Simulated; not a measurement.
## NaAl5O2: competing structures

Method: DFT PBE, scalar-relativistic, plane waves, PAW. All cells share a 420 eV cutoff and Γ-centred k meshes spaced at most about 0.3 Å⁻¹ (about 0.25 or finer for metals, 2π included). No spin polarisation.

Energies over the elements count from the elements' standard structures at the same level (O₂ as a molecule), with no fitted energy shifts.

Temperature and zero-point effects are left out. Only the structures computed here compete, so a lower one can exist. The k mesh leaves some 4 meV/atom of noise in the energy of each metallic cell.

Invented guesses were relaxed alike, and ends that match in structure were merged. ΔE counts from the first row. Coordination counts Al or Na atoms around O (for each partner element, those within 1.25 times its shortest distance or 1.15 times the sum of covalent radii, where it is the nearest in units of that sum or under 1.3).

```json
{"#": "1", "reached from": "a cell proposed by chemical analogy", "type and space group": "P-3m1 (No. 164)", "atoms": "16", "Å³/atom": "13.2", "coordination": "O 6", "ΔE (meV/atom)": "0", "gap on mesh (eV)": "0.00"}
{"#": "2", "reached from": "a cell proposed by chemical analogy", "type and space group": "R-3m (No. 166)", "atoms": "8", "Å³/atom": "13.3", "coordination": "O 6", "ΔE (meV/atom)": "41", "gap on mesh (eV)": "0.00"}
{"#": "3", "reached from": "a cell proposed by chemical analogy", "type and space group": "P-6m2 (No. 187)", "atoms": "8", "Å³/atom": "13.3", "coordination": "O 6", "ΔE (meV/atom)": "45", "gap on mesh (eV)": "0.00"}
{"#": "4", "reached from": "a cell proposed by chemical analogy", "type and space group": "P-3m1 (No. 164)", "atoms": "8", "Å³/atom": "13.3", "coordination": "O 6", "ΔE (meV/atom)": "101", "gap on mesh (eV)": "0.00"}
```

The lowest: Space group P-3m1 (No. 164), trigonal, a = 2.898 Å, c = 29.130 Å. Around Na lie 6 O at 2.36–2.37 Å and 6 Na at 2.90 Å; Al on a site of symmetry 3m is surrounded by 3 O at 1.98 Å and 9 Al at 2.83–2.90 Å; Al on a site of symmetry -3m is surrounded by 6 O at 1.96 Å; Al on a second site of symmetry 3m has 12 Al at 2.82–2.90 Å and 1 O at 3.34 Å; O on its first site has 3 Al at 1.98 Å, 3 Na at 2.37 Å, 6 O at 2.90 Å, 1 Al at 3.34 Å and 3 Al at 3.51 Å; 4 more sites not described. Its energy over the elements is −1.15 eV/atom. Whether it is stable depends on the other phases of the system, which aren't compared here. An observed structure of this formula, if there is one, may be missing.

```cif
data_structure
_symmetry_space_group_name_H-M 'P-3m1'
_symmetry_Int_Tables_number 164
_cell_length_a 2.8985
_cell_length_b 2.8985
_cell_length_c 29.1304
_cell_angle_alpha 90.000
_cell_angle_beta 90.000
_cell_angle_gamma 120.000
_cell_volume 211.94
loop_
_atom_site_label
_atom_site_type_symbol
_atom_site_symmetry_multiplicity
_atom_site_Wyckoff_symbol
_atom_site_fract_x
_atom_site_fract_y
_atom_site_fract_z
_atom_site_occupancy
Na1 Na 2 d 0.66667 0.33333 0.09202 1
Al1 Al 2 d 0.33333 0.66667 0.18596 1
Al2 Al 1 a 0.00000 0.00000 0.00000 1
Al3 Al 2 c 0.00000 0.00000 0.26431 1
Al4 Al 2 d 0.66667 0.33333 0.57861 1
Al5 Al 1 b 0.00000 0.00000 0.50000 1
Al6 Al 2 d 0.66667 0.33333 0.34205 1
O1 O 2 c 0.00000 0.00000 0.14967 1
O2 O 2 d 0.33333 0.66667 0.03474 1
```

The second: Space group R-3m (No. 166), trigonal, a = 2.907 Å, c = 43.452 Å. Na has 6 O at 2.37 Å and 6 Na at 2.91 Å; around Al on a site of symmetry 3m lie 3 O at 1.97 Å and 9 Al at 2.78–2.91 Å; Al on a second site of symmetry 3m is surrounded by 12 Al at 2.78–2.91 Å; O has 3 Al at 1.97 Å and 3 Na at 2.37 Å; 1 more site not described. Counting Al or Na atoms around O, the first and the second both have O 6. Cells relaxed within their symmetry can be saddle points. Some candidate types were left out of the draw beforehand, so a known form may be missing.
